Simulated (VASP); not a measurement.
# AlFe in VASP: work function with LDA

Aim: the work function of AlFe with LDA.

All numbers are computed with VASP 6.6.1; they aren't measurements. Logs are shortened: lines on timing, memory, paths and dates and some standing lists are left out, and cuts for length are marked.

## 1. The structure

The cell holds a slab with vacuum, 12 atoms: a = 2.813 Å, b = 3.978 Å, c = 23.946 Å, α = 90.00°, β = 90.00°, γ = 90.00°.

The cell was built by a generator and needn't be a form met in nature.

## 2. Work function, LDA

INCAR reads:

```
  PREC = Accurate
  ENCUT = 520
  EDIFF = 1E-6
  ISMEAR = 1
  SIGMA = 0.1
  LREAL = False
  LASPH = True
  NELM = 150
  ALGO = Normal
  ISIF = 2
  LWAVE = False
  LCHARG = True
  LDIPOL = True
  IDIPOL = 3
  DIPOL = 0.5 0.5 0.500
  GGA = CA
  LVHAR = True
  LVACPOTAV = True
  KPAR = 4
```

KPOINTS reads:

```
Automatic mesh
0
Gamma
  14 10 1
```

POSCAR reads:

```
AlFe                                    
1.0
    2.8131200000      0.0000000000      0.0000000000
    0.0000000000      3.9783524400      0.0000000000
    0.0000000000      0.0000000000     23.9458650000
  Fe              Al            
     6     6
Direct
     0.0000000000000000    0.0000000000000000    0.2963713208551732
     0.0000000000000000    0.5000000000000000    0.3733121819556434
     0.0000000000000000    0.0000000000000000    0.4599716360690158
     0.0000000000000000    0.5000000000000000    0.5400283639309842
     0.0000000000000000    0.0000000000000000    0.6266878180443567
     0.0000000000000000    0.5000000000000000    0.7036286791448269
     0.5000000000000000    0.5000000000000000    0.2885597189383344
     0.5000000000000000    0.0000000000000000    0.3779411765554366
     0.5000000000000000    0.5000000000000000    0.4571114629524522
     0.5000000000000000    0.0000000000000000    0.5428885370475479
     0.5000000000000000    0.5000000000000000    0.6220588234445632
     0.5000000000000000    0.0000000000000000    0.7114402810616655
```

Potentials or basis: VASP PAW LDA potentials, release 64 (Fe, Al).

On the command line:

```
$ cat potpaw_LDA.64/Fe/POTCAR potpaw_LDA.64/Al/POTCAR > POTCAR
$ mpirun -np 4 vasp_std > vasp.out
```

OUTCAR:

```text
PREC = Accurate
   ENCUT = 520
   EDIFF = 1E-6
   ISMEAR = 1
   LREAL = False
   LASPH = True
   NELM = 150
   ISIF = 2
   GGA = CA

 ion  position               nearest neighbor table
   1  0.000  0.000  0.296-   8 2.41   8 2.41   7 2.44   7 2.44   7 2.44   7 2.44   2 2.71   2 2.71

   2  0.000  0.500  0.373-   8 2.44   8 2.44   8 2.44   8 2.44   9 2.45   9 2.45   7 2.47   7 2.47
                             1 2.71   1 2.71   3 2.87   3 2.87
   3  0.000  0.000  0.460-   8 2.42   8 2.42  10 2.43  10 2.43   9 2.44   9 2.44   9 2.44   9 2.44
                             4 2.76   4 2.76   2 2.87   2 2.87
   4  0.000  0.500  0.540-  11 2.42  11 2.42   9 2.43   9 2.43  10 2.44  10 2.44  10 2.44  10 2.44
                             3 2.76   3 2.76   5 2.87   5 2.87
   5  0.000  0.000  0.627-  11 2.44  11 2.44  11 2.44  11 2.44  10 2.45  10 2.45  12 2.47  12 2.47
                             6 2.71   6 2.71   4 2.87   4 2.87
   6  0.000  0.500  0.704-  11 2.41  11 2.41  12 2.44  12 2.44  12 2.44  12 2.44   5 2.71   5 2.71

   7  0.500  0.500  0.289-   1 2.44   1 2.44   1 2.44   1 2.44   2 2.47   2 2.47   8 2.92   8 2.92

   8  0.500  0.000  0.378-   1 2.41   1 2.41   3 2.42   3 2.42   2 2.44   2 2.44   2 2.44   2 2.44
                             9 2.75   9 2.75   7 2.92   7 2.92
   9  0.500  0.500  0.457-   4 2.43   4 2.43   3 2.44   3 2.44   3 2.44   3 2.44   2 2.45   2 2.45
                             8 2.75   8 2.75  10 2.86  10 2.86
  10  0.500  0.000  0.543-   3 2.43   3 2.43   4 2.44   4 2.44   4 2.44   4 2.44   5 2.45   5 2.45
                            11 2.75  11 2.75   9 2.86   9 2.86
  11  0.500  0.500  0.622-   6 2.41   6 2.41   4 2.42   4 2.42   5 2.44   5 2.44   5 2.44   5 2.44
                            10 2.75  10 2.75  12 2.92  12 2.92
  12  0.500  0.000  0.711-   6 2.44   6 2.44   6 2.44   6 2.44   5 2.47   5 2.47  11 2.92  11 2.92

  LATTYP: Found a simple orthorhombic cell.
 ALAT       =     2.8131200000
 B/A-ratio  =     1.4142135565
 C/A-ratio  =     8.5122088642

  Lattice vectors:

 A1 = (   2.8131200000,   0.0000000000,   0.0000000000)
 A2 = (   0.0000000000,   3.9783524400,   0.0000000000)
 A3 = (   0.0000000000,   0.0000000000,  23.9458650000)

Analysis of symmetry for initial positions (statically):
=====================================================================
 Subroutine PRICEL returns:
 Original cell was already a primitive cell.

 Routine SETGRP: Setting up the symmetry group for a
 simple orthorhombic supercell.

 Subroutine GETGRP returns: Found  8 space group operations
 (whereof  4 operations were pure point group operations)
 out of a pool of  8 trial point group operations.

The static configuration has the point symmetry C_2v.
 The point group associated with its full space group is D_2h.

Analysis of symmetry for dynamics (positions and initial velocities):
=====================================================================
 Subroutine PRICEL returns:
 Original cell was already a primitive cell.

 Routine SETGRP: Setting up the symmetry group for a
 simple orthorhombic supercell.

 Subroutine GETGRP returns: Found  8 space group operations
 (whereof  4 operations were pure point group operations)
 out of a pool of  8 trial point group operations.

The dynamic configuration has the point symmetry C_2v.
 The point group associated with its full space group is D_2h.

 Subroutine INISYM returns: Found  8 space group operations
 (whereof  4 operations are pure point group operations),
 and found     1 'primitive' translations

----------------------------------------------------------------------------------------

                                     Primitive cell

  volume of cell :     267.9921

  direct lattice vectors                    reciprocal lattice vectors
     2.813120000  0.000000000  0.000000000     0.355477193  0.000000000  0.000000000
     0.000000000  3.978352440  0.000000000     0.000000000  0.251360334  0.000000000
     0.000000000  0.000000000 23.945865000     0.000000000  0.000000000  0.041760864

  length of vectors
     2.813120000  3.978352440 23.945865000     0.355477193  0.251360334  0.041760864

  position of ions in fractional coordinates (direct lattice)
     0.000000000  0.000000000  0.296371321
     0.000000000  0.500000000  0.373312182
     0.000000000  0.000000000  0.459971636
     0.000000000  0.500000000  0.540028364
     0.000000000  0.000000000  0.626687818
     0.000000000  0.500000000  0.703628679
     0.500000000  0.500000000  0.288559719
     0.500000000  0.000000000  0.377941177
     0.500000000  0.500000000  0.457111463
[... 42 lines left out ...]

 Found     48 irreducible k-points:

 Following reciprocal coordinates:
            Coordinates               Weight
  0.000000  0.000000  0.000000      1.000000
  0.071429  0.000000  0.000000      2.000000
  0.142857  0.000000  0.000000      2.000000
  0.214286  0.000000  0.000000      2.000000
  0.285714  0.000000  0.000000      2.000000
  0.357143  0.000000  0.000000      2.000000
[... 16 lines left out ...]
  0.428571  0.200000  0.000000      4.000000
  0.500000  0.200000  0.000000      2.000000
 [... further k-points ...]
   k-points           NKPTS =     48   k-points in BZ     NKDIM =     48   number of bands    NBANDS=     40
   number of dos      NEDOS =    301   number of ions     NIONS =     12
   total plane-waves  NPLWV = 129600
   dimension x,y,z NGX =    24 NGY =   30 NGZ =  180
   dimension x,y,z NGXF=    48 NGYF=   60 NGZF=  360
   ions per type =               6   6
   NGX,Y,Z   is equivalent  to a cutoff of  14.18, 12.54, 12.50 a.u.
   NGXF,Y,Z  is equivalent  to a cutoff of  28.37, 25.07, 24.99 a.u.
 SYSTEM =  unknown system
   PREC   = accura    normal or accurate (medium, high low for compatibility)
   ISTART =      0    job   : 0-new  1-cont  2-samecut
   ICHARG =      2    charge: 1-file 2-atom 10-const
   ISPIN  =      1    spin polarized calculation?
   LNONCOLLINEAR =      F non collinear calculations
   LSORBIT =      F    spin-orbit coupling
   LASPH  =      T    aspherical Exc in radial PAW
   ENCUT  =  520.0 eV  38.22 Ry    6.18 a.u.   5.23  7.40 44.52*2*pi/ulx,y,z
   NELM   =    150;   NELMIN=  2; NELMDL= -5     # of ELM steps
   EDIFF  = 0.1E-05   stopping-criterion for ELM
   LREAL  =      F    real-space projection
   EDIFFG = 0.1E-04   stopping-criterion for IOM
   NSW    =      0    number of steps for IOM
   IBRION =     -1    ionic relax: 0-MD 1-quasi-New 2-CG
   NFREE  =      0    steps in history (QN), initial steepest desc. (CG)
   ISIF   =      2    stress and relaxation
   ISYM   =      2    0-nonsym 1-usesym 2-fastsym
   POTIM  = 0.5000    time-step for ionic-motion
   TEBEG  =    0.0;   TEEND  =   0.0 temperature during run
   PSTRESS=    0.0 pullay stress
   NELECT =      66.0000    total number of electrons
   NUPDOWN=      -1.0000    fix difference up-down
   EMIN   =  10.00;   EMAX   =-10.00  energy-range for DOS
   EFERMI =   0.00;   METHOD = LEGACY
   ISMEAR =     1;   SIGMA  =   0.10  broadening in eV -4-tet -1-fermi 0-gaus
   EFERMI_NEDOS =   21; number of points for ismear=-14 and -15
   IALGO  =     38    algorithm
   IMIX   =      4    mixing-type and parameters
     AMIX     =   0.40;   BMIX     =  1.00
     AMIX_MAG =   1.60;   BMIX_MAG =  1.00
  volume/ion in A,a.u.               =      22.33       150.71
  Fermi-wavevector in a.u.,A,eV,Ry     =   1.026161  1.939163 14.327019  1.053006
  Thomas-Fermi vector in A             =   2.160039
   LORBIT       =      0    0 simple, 1 ext, 2 COOP (PROOUT), +10 PAW based schemes
   GGA     = CA    functional components
   LHFCALC =     F    Hartree Fock is set to
   AEXX    =    0.0000 exact exchange contribution
   IVDW    =     0    specifies the selected vdW correction
   LEPSILON=     F    determine dielectric tensor
   LRPA    =     F    only Hartree local field effects (RPA)
 non-spin polarized calculation
 Methfessel and Paxton  Order N= 1 SIGMA  =   0.10
  energy-cutoff  :      520.00
  volume of cell :      267.99
 maximum number of plane-waves:      7252
 NGX is ok and might be reduce to    24
   NGX = 11   NGY = 15   NGZ = 89

 dipolmoment           0.000000      0.000000      0.000000 electrons x Angstroem

 number of electron      66.0000024 magnetization

 dipolmoment           0.000000      0.000000     -0.000000 electrons x Angstroem

 Free energy of the ion-electron system (eV)
  ---------------------------------------------------
  ext. energy  EPLUGINS =         0.00000000
  ---------------------------------------------------
  free energy    TOTEN  =       -81.98817852 eV

  energy without entropy =      -81.98933282  energy(sigma->0) =      -81.98856329

 E-fermi :   1.8076     XC(G=0):  -7.2451

 val. band max:        1.8058945349   @ k =   0.4286   0.4000   0.0000
 cond. band min:       1.8084468176   @ k =   0.4286   0.5000   0.0000
 fundamental gap:      0.0025522827
 Fermi energy:         1.8076148621

 k-point     1 :       0.0000    0.0000    0.0000
  band No.  band energies     occupation
      1      -8.5675      2.00000
      2      -7.8708      2.00000
      3      -6.7388      2.00000
      4      -5.4921      2.00000
      5      -4.1023      2.00000
      6      -3.2543      2.00000
[... 1021 lines left out ...]
     39       3.1648     -0.00000
     40       3.2733     -0.00000

 [... further k-points ...]

------------------------ aborting loop because EDIFF is reached ----------------------------------------

  FORCE on cell =-STRESS in cart. coord.  units (eV):
  Direction    XX          YY          ZZ          XY          YZ          ZX
  --------------------------------------------------------------------------------------
  -------------------------------------------------------------------------------------
  Total       -4.8370019     -3.6238447      0.1012514      0.0000000      0.0000000      0.0000000
  in kB      -28.9177700    -21.6649710      0.6053261      0.0000000      0.0000000      0.0000000
  external PRESSURE =     -16.6591383 kB  Pullay stress =       0.0000000 kB

 VOLUME and BASIS-vectors are now :
 -----------------------------------------------------------------------------
  energy-cutoff  :      520.00
  volume of cell :      267.99
      direct lattice vectors                 reciprocal lattice vectors
     2.813120000  0.000000000  0.000000000     0.355477193  0.000000000  0.000000000
     0.000000000  3.978352440  0.000000000     0.000000000  0.251360334  0.000000000
     0.000000000  0.000000000 23.945865000     0.000000000  0.000000000  0.041760864

 POSITION                                       TOTAL-FORCE (eV/Angst)
 -----------------------------------------------------------------------------------
      0.00000      0.00000      7.09687         0.000000      0.000000     -0.000160
      0.00000      1.98918      8.93928         0.000000      0.000000     -0.005325
      0.00000      0.00000     11.01442         0.000000      0.000000     -0.003671
      0.00000      1.98918     12.93145         0.000000      0.000000      0.003671
      0.00000      0.00000     15.00658         0.000000      0.000000      0.005325
      0.00000      1.98918     16.84900         0.000000      0.000000      0.000160
      1.40656      1.98918      6.90981         0.000000      0.000000     -0.007344
      1.40656      0.00000      9.05013         0.000000      0.000000      0.000978
      1.40656      1.98918     10.94593         0.000000      0.000000      0.000965
      1.40656      0.00000     12.99994         0.000000      0.000000     -0.000965
      1.40656      1.98918     14.89574         0.000000      0.000000     -0.000978
      1.40656      0.00000     17.03605         0.000000      0.000000      0.007344
 -----------------------------------------------------------------------------------
    total drift:                                0.000000      0.000000     -0.000000

  FREE ENERGIE OF THE ION-ELECTRON SYSTEM (eV)
  ---------------------------------------------------
  free  energy   TOTEN  =       -81.9881785247 eV

  energy  without entropy=      -81.9893328189  energy(sigma->0) =      -81.98856329

 vacuum level on the upper side and lower side of the slab         6.776         6.776
```

Wall time 3.5 min (4 MPI ranks of AMD EPYC 9R45 (Zen 5), shared host); peak memory 0.54 GiB.

What came out:

| Quantity | Value |
| --- | --- |
| Free energy | -81.9882 eV |
| Largest force | 0.007 eV/Å |
| Band gap on the k mesh | none (metal or under the smearing width) |
| Work function of the upper face | 4.97 eV |
| Work function of the lower face | 4.97 eV |

Forces on the atoms (eV/Å):
```
Fe   0.000  0.000  0.000
Fe   0.000  0.000 -0.005
Fe   0.000  0.000 -0.004
Fe   0.000  0.000  0.004
Fe   0.000  0.000  0.005
Fe   0.000  0.000  0.000
Al   0.000  0.000 -0.007
Al   0.000  0.000  0.001
Al   0.000  0.000  0.001
Al   0.000  0.000 -0.001
Al   0.000  0.000 -0.001
Al   0.000  0.000  0.007
```

Spin polarisation is off, so any magnetic state and its effect on volume and gap are missing.
